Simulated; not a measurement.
input.yaml

```yaml
crystal:
  lattice:
    - [2.4271453497, 0.0, 0.0]
    - [-1.2135726748, 2.1019695315, 0.0]
    - [0.0, 0.0, 3.9126468217]
  atoms:
    - { symbol: Co, position: [0.3333333333, 0.6666666667, 0.25] }
    - { symbol: Co, position: [0.6666666667, 0.3333333333, 0.75] }
hamiltonian:
  xc: r2scan
  pseudopotentials:
    kind: paw
    paw:
      Co: "pseudopotentials/Co.paw"
basis:
  ecutwfc: 500
  fft_grid_basis: typed
kpoints:
  mp_grid: { grid: [24, 24, 13], shift: [0, 0, 0] }
magnetization:
  spin_polarized: false
scf:
  occupations: { method: fermi_dirac, width: 0.1 }
```

and its output:

```
Engine: dft, x86_64-unknown-linux-gnu
Pseudopotentials: kind: paw
Pseudopotential: Co, paw, valence charge 17, recommended cutoff 500 eV (meta_gga) 
Functional definition: r2SCAN
  parameter k0 = 0.174
  parameter k1 = 0.065
  parameter a1 = 4.9479
  exchange = r2scan_x(k0 = k0, k1 = k1, a1 = a1)
  correlation = r2scan_c
Crystal: 2 atoms, lattice volume = 19.961 Å³
Basis set: ecut = 500 eV, 537 PW (Γ), exchange–correlation on 72×72×120 points (64 copies of the dense FFT grid, shifted against one another)
Bands: 21, of which v1, the nominal top of the filled ones, is band 17 counted from 1 (16 counted from 0)
Symmetry: 24 space group operations
Space group: P63/mmc (ITA 194), of the structure as read, at distance tolerance 2.7e-5 Å
k-points: 427 of 7488
Non-local potential: Co, projectors of the file, l = 0: 3, l = 1: 2, l = 2: 3, l = 3: 1
PAW form: soft (Blöchl's): semilocal exchange-correlation on the pseudo side does not see the compensation charge
PAW frozen core: Co, regenerated for the run's functional (the file was generated under x = pbe(κ = 0.804, μ = 0.2195149727645171), c = pbe(β = 0.06672455060314922))
PAW one-centre angular grid: Co, 590 points (default); XC on 160 Gauss nodes
Initial density: superposition of atomic densities (neutral atoms: chi_scale 0, normalization atom), corrected by the library's trained network
Initial wavefunctions: pseudopotential atomic-orbital guess
Functional: x = r2scan, c = r2scan; τ floored in thin density (d = 2e-4 eV/Å³)
SCF iter   1: F=—  HF=-10262.026181 eV  |F-HF|=—  |Δ(HF+E_count)|=         —  Δρ=8.17e-3  dr2=3.70e-3  dr2_τ=5.37e-2  ethr=1.77e-3  ⟨swp⟩=4.6  Hψ=33219  notcnv=0
SCF iter   2: F=—  HF=-10262.126936 eV  |F-HF|=—  |Δ(HF+E_count)|=   1.01e-1  Δρ=1.19e-2  dr2=1.35e-2  dr2_τ=3.18e-4  ethr=1.09e-5  ⟨swp⟩=2.0  Hψ=21350  notcnv=0
SCF iter   3: F=—  HF=-10262.128133 eV  |F-HF|=—  |Δ(HF+E_count)|=   1.20e-3  Δρ=7.39e-3  dr2=5.69e-3  dr2_τ=1.26e-4  ethr=1.09e-5  ⟨swp⟩=2.0  Hψ=17940  notcnv=0
SCF iter   4: F=—  HF=-10262.127410 eV  |F-HF|=—  |Δ(HF+E_count)|=   7.23e-4  Δρ=4.46e-3  dr2=1.98e-3  dr2_τ=1.72e-5  ethr=1.09e-5  ⟨swp⟩=2.0  Hψ=12615  notcnv=0
SCF iter   5: F=—  HF=-10262.127127 eV  |F-HF|=—  |Δ(HF+E_count)|=   2.83e-4  Δρ=4.75e-4  dr2=1.68e-5  dr2_τ=1.45e-6  ethr=5.81e-6  ⟨swp⟩=2.0  Hψ=12497  notcnv=0
SCF iter   6: F=—  HF=-10262.127158 eV  |F-HF|=—  |Δ(HF+E_count)|=   3.01e-5  Δρ=1.71e-4  dr2=2.19e-6  dr2_τ=3.35e-7  ethr=4.95e-8  ⟨swp⟩=2.0  Hψ=16352  notcnv=0
SCF iter   7: F=—  HF=-10262.127157 eV  |F-HF|=—  |Δ(HF+E_count)|=   1.46e-7  Δρ=5.17e-5  dr2=3.15e-7  dr2_τ=4.09e-9  ethr=6.45e-9  ⟨swp⟩=2.2  Hψ=13991  notcnv=0
SCF iter   8: F=—  HF=-10262.127157 eV  |F-HF|=—  |Δ(HF+E_count)|=   7.68e-9  Δρ=5.69e-5  dr2=3.84e-7  dr2_τ=3.97e-9  ethr=2.94e-10  ⟨swp⟩=2.1  Hψ=18287  notcnv=0
SCF iter   9: F=-10262.127157 eV  HF=-10262.127157 eV  |F-HF|=2.48e-8  |Δ(HF+E_count)|=   6.05e-8  Δρ=1.72e-5  dr2=3.54e-8  dr2_τ=4.44e-10  ethr=2.94e-10  ⟨swp⟩=1.2  Hψ=23385  notcnv=0
SCF 1 converged in 9 iterations: F = -10262.127157 eV  dr2 = 3.54e-8
SCF converged after 9 iterations
Free energy (F): -10262.127157 eV
Harris-Foulkes:  -10262.127157 eV  (|F-HF|=2.48e-8)
Internal energy: -10261.961449 eV  (E = F + TS)
E sigma→0 (E₀):  -10262.044303 eV
Entropy (-TS):   -0.165708 eV (-82.854 meV/atom)
Fermi energy:    20.424246 eV
--- Per-component energies (eV) ---
  E_band       = -474.426355
  E_kinetic    = 914.823153
  E_local      = -5429.839423  (includes V_loc(G=0)·N_el)
  E_nonlocal   = 910.805540
  E_hartree    = 2288.853939
  E_xc         = -317.078628
  E_vxc        = -462.537780  (∫ρ·V_xc dr)
  E_paw        = -3046.738172  (= ΣΔE_a)
  E_vpaw       = -1014.981683  (= ΣTr[D̂ρ^β])
  E_aug_tail   = 0.000064  (compensation charges beyond the density's cutoff)
  E_vtau       = 29.577601  (kinetic-family band-sum trace: ∫τ·v_τ [+ j·A + Jᵃ·Aᵃ] dr)
  E_ewald      = -5582.197510
  E_core_change = -0.590412  (= ΣΔE_core)
  E_smearing   = -0.165708  (= −TS)
  E_closure    = 0.000000  (closes the sum)
  Σ components = -10262.127157   (vs F -10262.127157, Δ=0.00e0)
```

Cost: the run behind this (2 atoms in its input) took 26 s of wall time on one thread (processor not recorded). The program was a development build.
